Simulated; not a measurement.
# Energy ranking of Zr3CuO4 structures

Level of theory: DFT PBE, scalar-relativistic, plane waves, PAW. Settings: cutoff 420 eV, Γ-centred meshes spaced at most about 0.3 Å⁻¹, and about 0.25 Å⁻¹ or finer for metals (2π included), Gaussian smearing. No spin polarisation.

Formation energies are uncorrected and refer to the elements' standard structures at the same level (O₂ as a molecule).

All energies are static (0 K, no zero-point motion). Only the structures computed here compete, so a lower one can exist. The k mesh leaves some 4 meV/atom of noise in the energy of each metallic cell. In such compounds of Cu a zero gap at this level may well be an artefact, since no Hubbard U is applied. In P4mm, P4/mmm, Pmmm, I4/mmm an odd number of electrons in the primitive cell allows no gap without spin; a larger cell or a magnetic state could open one. A magnetic state wasn't ruled out in cells without spin, among them P4mm, P4/mmm, Pmmm, I4/mmm.

Invented guesses were relaxed alike, and ends that match in structure were merged. ΔE counts from the first row. Coordination counts O atoms around Cu and Zr (those within 1.25 times the shortest such distance or 1.15 times the sum of covalent radii; the shortest distance is added where it is long for a bond; a slash parts the counts of unlike sites).

```
#                                        reached from  type and space group  atoms  Å³/atom             coordination  ΔE (meV/atom)  gap on mesh (eV)
1  a relaxed cell, shaken at random and relaxed again         P4mm (No. 99)      8     13.3  Zr 4/8, Cu 8 from 3.2 Å              0              0.00
2                               EuCu4P3 type (P4/mmm)      P4/mmm (No. 123)      8     13.3  Zr 4/8, Cu 8 from 3.3 Å              5              0.00
3                                 AlCr3B4 type (Pmmm)         Pmmm (No. 47)      8     12.5             Zr 6/8, Cu 2            273              0.00
4                                         random cell      I4/mmm (No. 139)      8     17.9   Zr 4, Cu 16 from 3.6 Å            318              0.00
```

The first two are tied within the noise. The first: Space group P4mm (No. 99), tetragonal, a = 3.645 Å, c = 8.033 Å. Zr on its first site is surrounded by 4 O at 2.15 Å and 4 O at 2.30 Å; Zr on its second site has 4 O at 2.10 Å, 4 Cu at 3.12 Å and 1 Zr at 3.15 Å; Zr on its third site is surrounded by 4 O at 2.23 Å, 4 Cu at 2.94 Å and 1 Zr at 3.15 Å; Cu is surrounded by 4 Zr at 2.94 Å, 4 Zr at 3.12 Å and 8 O at 3.25–3.34 Å; O on its first site is surrounded by 2 Zr at 2.10 Å, 2 Zr at 2.30 Å, 5 O at 2.54–2.58 Å and 2 Cu at 3.34 Å; 1 more site not described. Its energy over the elements is −2.44 eV/atom. Whether it is stable depends on the other phases of the system, which aren't compared here. An observed structure of this formula, if there is one, may be missing.

```cif
data_structure
_symmetry_space_group_name_H-M 'P 1'
_symmetry_Int_Tables_number 1
_cell_length_a 3.6452
_cell_length_b 3.6452
_cell_length_c 8.0329
_cell_angle_alpha 90.000
_cell_angle_beta 90.000
_cell_angle_gamma 90.000
_cell_volume 106.74
loop_
_atom_site_label
_atom_site_type_symbol
_atom_site_fract_x
_atom_site_fract_y
_atom_site_fract_z
_atom_site_occupancy
Zr1 Zr 0.00000 0.00000 0.98887 1
Zr2 Zr 0.50000 0.50000 0.29385 1
Zr3 Zr 0.50000 0.50000 0.68660 1
Cu1 Cu 0.00000 0.00000 0.51170 1
O1 O 0.50000 0.00000 0.16314 1
O2 O 0.00000 0.50000 0.16314 1
O3 O 0.50000 0.00000 0.84639 1
O4 O 0.00000 0.50000 0.84639 1
```

The second: Space group P4/mmm (No. 123), tetragonal, a = 3.632 Å, c = 8.044 Å. Zr on a site of symmetry 4/mmm has 8 O at 2.22 Å; Zr on a site of symmetry 4mm has 4 O at 2.16 Å, 4 Cu at 3.01 Å and 1 Zr at 3.15 Å; Cu has 8 Zr at 3.01 Å and 8 O at 3.30 Å; around O lie 4 Zr at 2.16–2.22 Å, 5 O at 2.54–2.57 Å and 2 Cu at 3.30 Å. Counting O atoms around Cu and Zr, the first has Zr 4/8, Cu 8 from 3.2 Å and the second has Zr 4/8, Cu 8 from 3.3 Å. The first is the arrangement of the second in a distorted form. Cells relaxed within their symmetry can be saddle points.

```
Zr Cu O
1.0
     3.63163    0.00000    0.00000
     0.00000    3.63163    0.00000
     0.00000    0.00000    8.04442
Zr Cu O
3 1 4
Cartesian
  0.0000 0.0000 0.0000
  1.8158 1.8158 2.4475
  1.8158 1.8158 5.5969
  0.0000 0.0000 4.0222
  1.8158 0.0000 1.2704
  0.0000 1.8158 1.2704
  1.8158 0.0000 6.7740
  0.0000 1.8158 6.7740
```
